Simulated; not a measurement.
input.yaml

```yaml
crystal:
  lattice:
    - [14.0, 0.0, 0.0]
    - [0.0, 14.4, 0.0]
    - [0.0, 0.0, 14.8]
  atoms:
    - { symbol: Rh, position: [0.5, 0.5, 0.5], spin: 5.0 }
  symmetry: { detect: false, time_reversal: true }
hamiltonian:
  xc: revpbe
  pseudopotentials:
    kind: paw
    paw:
      Rh: "pseudopotentials/Rh.paw"
basis:
  ecutwfc: 420
  fft_grid_basis: typed
kpoints:
  mp_grid: { grid: [1, 1, 1], shift: [0, 0, 0] }
magnetization:
  spin_polarized: true
scf:
  occupations: { method: fermi_dirac, width: 0.01 }
output:
  write_density: true
  write_potential: true
  elf: true
  volumetric_format: npy
```

and its output:

```
Warning: where an SCF of this run starts from atoms to list the orders of its open shells, Rh (site 0, from 0) starts with 2.00 μB on its 4d shell and 1.00 μB on its 5s shell, in the place of the 5.00 μB that the deck gives it: its open shells can hold no more by Hund's first rule. To start from spheres of the given moment, type scf.initial_density.shell_occupations: []
Engine: dft, aarch64-unknown-linux-gnu
Pseudopotentials: kind: paw
Pseudopotential: Rh, paw, valence charge 17, recommended cutoff 420 eV (normal) 
Functional definition: revPBE
  parameter kappa = 1.245
  parameter beta = 0.06672455060314922
  exchange = pbe_x(kappa = kappa, mu = beta*pi^2/3)
  correlation = pbe_c(beta = beta)
Crystal: 1 atoms, lattice volume = 2983.680 Å³
Basis set: ecut = 420 eV, 58327 PW (Γ)
Bands: 15, of which v1, the nominal top of the filled ones, is band 9 counted from 1 (8 counted from 0)
Symmetry: 1 space group operations
k-points: 1
Non-local potential: Rh, projectors of the file, l = 0: 3, l = 1: 2, l = 2: 2, l = 3: 1
PAW form: soft (Blöchl's): semilocal exchange-correlation on the pseudo side does not see the compensation charge
PAW frozen core: Rh, regenerated for the run's functional, and the local potential with it (the file was generated under x = pbe(κ = 0.804, μ = 0.2195149727645171), c = pbe(β = 0.06672455060314922))
PAW one-centre angular grid: Rh, 590 points (default); XC on 64 Gauss nodes
Initial density: superposition of atomic densities (neutral atoms: chi_scale 0, normalization atom)
Starting moments: Σ|m| = 5 μB on 1 of 1 site
Initial wavefunctions: pseudopotential atomic-orbital guess
Functional: x = revpbe(κ = 1.245, μ = 0.2195149727645171), c = pbe(β = 0.06672455060314922)
iter 1 solved again at ethr=9.03e-4 eV; its pass at ethr=3.10e-3 eV (dr2=1.54e-1 eV) is discarded
SCF iter   1: F=—  HF=-6402.559662 eV  |F-HF|=—  |Δ(HF+E_count)|=         —  Δρ=1.78e-3 (↑4.68e-4 ↓1.78e-3)  dr2=1.54e-1  dr2_m=2.59e-2  M=2.582 μB ∫|m|=2.586 μB  β_m=0.30  ethr=9.03e-4  ⟨swp⟩=1.0  Hψ=272  notcnv=0
Mixer restart at iter 1: flushing history
spin=Collinear: Resta preconditioning applied to the charge; magnetization (m = ρ↑ − ρ↓) channel mixes plain (no charge-response kernel on spin).
SCF iter   2: F=—  HF=-6402.593025 eV  |F-HF|=—  |Δ(HF+E_count)|=   3.34e-2  Δρ=6.66e-4 (↑6.66e-4 ↓4.59e-4)  dr2=3.56e-3  dr2_m=7.45e-3  M=2.690 μB ∫|m|=2.694 μB  β_m=0.32  ethr=9.03e-4  ⟨swp⟩=2.0  Hψ=49  notcnv=0
SCF iter   3: F=—  HF=-6403.420818 eV  |F-HF|=—  |Δ(HF+E_count)|=         —  Δρ=1.01e-2 (↑3.78e-4 ↓1.01e-2)  dr2=4.91e-1  dr2_m=6.99e-1  M=2.900 μB ∫|m|=2.945 μB  β_m=1.00  ethr=2.09e-5  ⟨swp⟩=4.0  Hψ=71  notcnv=0  defer=1  κ⁻¹=1.0e0(r=1)
SCF iter   4: F=—  HF=-6403.077801 eV  |F-HF|=—  |Δ(HF+E_count)|=   3.43e-1  Δρ=7.86e-4 (↑6.10e-4 ↓7.86e-4)  dr2=1.30e-2  dr2_m=1.16e-2  M=3.000 μB ∫|m|=3.056 μB  β_m=0.32  ethr=2.94e-4  ⟨swp⟩=2.5  Hψ=63  notcnv=0  defer=1
...
SCF iter   8: F=-6402.997266 eV  HF=-6402.997266 eV  |F-HF|=1.91e-11  |Δ(HF+E_count)|=  9.23e-10  Δρ=1.33e-7 (↑1.01e-7 ↓1.33e-7)  dr2=3.01e-10  dr2_m=2.26e-10  M=1.000 μB ∫|m|=1.923 μB  ethr=5.64e-11  ⟨swp⟩=1.0  Hψ=86  notcnv=0
SCF iter   9: F=-6402.997266 eV  HF=-6402.997266 eV  |F-HF|=1.27e-11  |Δ(HF+E_count)|=  9.09e-13  Δρ=1.33e-7 (↑1.01e-7 ↓1.33e-7)  dr2=2.98e-10  dr2_m=2.27e-10  M=1.000 μB ∫|m|=1.923 μB  ethr=1.77e-12  ⟨swp⟩=1.0  Hψ=94  notcnv=0
SCF 2 converged in 9 iterations: F = -6402.997266 eV  dr2 = 2.98e-10
WARN: The output density's exchange-correlation potential varies sharply where the density is thin. Do not read a vacuum level from v_tot or v_xc, or from such a field of the output density. On a cell that repeats whose density bears no net charge and no dipole along the vacuum's axis use v_es (v_loc + v_h of the components); under efield.dipole_correction with no amplitude use v_es + v_field, which holds any external_charges[].barrier, or the levels of the report's work_function block, which leave it out; under a non-zero efield.amplitude the vacuum is tilted and has no level; on a cell that repeats and bears such a dipole with no correction it is tilted too, and efield.dipole_correction with no amplitude gives each side of its ramp a level where efield: is served; in a cell that repeats whose density bears a net charge (total_charge, or a fill off its count) it is curved and has none; of a slab under crystal.periodic whose density bears no net charge use v_es, which has a level on each side, short of where the two are joined; of another it falls or rises all the way out and has none; of a slab beside external_charges read slab_vacuum_level instead, which it has where they leave it neutral. The grid or the basis barely resolves most such structure, and the values can differ between equally converged runs; as a rule a tighter scf.convergence.dr2_threshold does not remove it. Where the density itself ripples (under the LDA too) a higher basis.ecutwfc lessens it. The files hold the spikes' plane waves up to the density's cutoff. Files: v_tot_of_output_density and the like, and their columns of v_z.tsv (output.write_potential); v_xc_of_output_density and the like, and their columns of v_comp_z.tsv (output.write_potential_components). Measured: with its Gaussian average of σ = 0.25 Å subtracted twice, the exchange-correlation potential is over 0.1 eV at 13413 of the grid points where the equally averaged density (valence and model cores) is under 1e-3 e/Å³, and 3.16 eV at the most among them, at an averaged density of 6.4e-6 e/Å³. The input density's (outcome.potential() and, of a run that writes arrays, v_tot and v_xc) is over 0.1 eV, so measured, at 13447 points of its own thin density, 3.16 eV at the most. See output.write_potential in the manual, Limitations
SCF converged after 11 iterations
Magnetization: 3.0000 μB (10.0000 up, 7.0000 down)
Absolute magnetization: 3.0447 μB (∫|ρ↑−ρ↓|, with the PAW one-centre terms)
Spin contamination: 0.0008 ħ² per cell (⟨S²⟩ above its minimum at these occupations)
Per-site moments (μB) at R_I (Å): [(2.999931851417979, 5.775)]
Free energy (F): -6403.089220 eV
Harris-Foulkes:  -6403.089220 eV  (|F-HF|=1.99e-10)
Internal energy: -6403.089220 eV  (E = F + TS)
E sigma→0 (E₀):  -6403.089220 eV
Fermi energy:    -4.333412 eV
--- Per-component energies (eV) ---
  E_band       = -515.328595
  E_kinetic    = 570.103059
  E_local      = -5325.938881  (includes V_loc(G=0)·N_el)
  E_nonlocal   = 363.592122
  E_hartree    = 2212.132001
  E_xc         = -216.797794
  E_vxc        = -270.485941  (∫ρ·V_xc dr)
  E_paw        = -3596.342568  (= ΣΔE_a)
  E_vpaw       = -276.862368  (= ΣTr[D̂ρ^β])
  E_aug_tail   = 0.000919  (compensation charges beyond the density's cutoff)
  E_ewald      = -409.763215
  E_core_change = -0.074863  (= ΣΔE_core)
  E_smearing   = -0.000000  (= −TS)
  E_closure    = 0.000000  (closes the sum)
  Σ components = -6403.089220   (vs F -6403.089220, Δ=0.00e0)
--- Band table (eV) ---
  k-point 0 ↑: bands = ["-82.7398", "-50.7145", "-50.7145", "-50.7145", "-6.8240", "-6.8240", "-6.0053", "-6.0053", "-6.0053", "-4.5369", "-0.9292", "-0.9275", "-0.9253", "-0.1540", "0.5220"]
  k-point 0 ↓: bands = ["-81.3549", "-49.2309", "-49.2309", "-49.2308", "-5.0657", "-5.0657", "-5.0657", "-4.1231", "-4.1230", "-3.3236", "-0.1792", "-0.1752", "-0.1701", "0.1001", "0.7227"]
```

Launched by

```sh
dft run input.yaml --threads 4 --pin off --max-ram 8192MiB --backend cpu --events-out ev --progress --plain --runs-dir out
```

On 4 threads of Arm Neoverse V2 (shared host) this took about 39 s of wall time and 150 s of CPU time, with 1.6 GiB at the peak.
